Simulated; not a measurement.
# TlCl (rocksalt type): the cost of one run

Program: an electronic-structure code. Level of theory: DFT PBE, scalar-relativistic. These are calculated values, not measurements.

## (1) The system as given

The structure is cubic, space group Fm-3m (No. 225). The conventional cell has a = 5.328 Å, b = 5.328 Å, c = 5.328 Å, α = 90.00°, β = 90.00°, γ = 90.00°. Around Tl (site symmetry m-3m) lie 6 Cl at 2.66 Å. Around Cl (site symmetry m-3m) lie 6 Tl at 2.66 Å.

As a file:

```
Tl Cl
1.0
     0.00000    2.66389    2.66389
     2.66389    0.00000    2.66389
     2.66389    2.66389    0.00000
Tl Cl
1 1
Cartesian
  0.0000 0.0000 0.0000
  2.6639 2.6639 2.6639
```

Atoms are numbered in the order of the input: Tl1, Cl2.

## (2) Relaxing the guess with PAW

Contents of input.yaml:

```yaml
crystal:
  lattice:
    - [0.0, 2.6638903295, 2.6638903295]
    - [2.6638903295, 0.0, 2.6638903295]
    - [2.6638903295, 2.6638903295, 0.0]
  atoms:
    - { symbol: Tl, position: [0.0, 0.0, 0.0] }
    - { symbol: Cl, position: [0.5, 0.5, 0.5] }
kpoints:
  mp_grid: { grid: [12, 12, 12] }
scf:
  occupations: { method: fermi_dirac, width: 0.05 }
hamiltonian:
  xc: pbe
  pseudopotentials: { kind: paw }
output:
  forces: true
  stress: true
relax:
  f_tol: 0.005
  max_steps: 80
  cell: {}
```

Launch:

```bash
> dft run input.yaml --threads 1 --pin off --max-ram 2048MiB --backend cpu --events-out ev --progress --plain --runs-dir out
```

**Question.** How long does this run take on 1 thread of Arm Neoverse V1, shared host?

About 28 s.
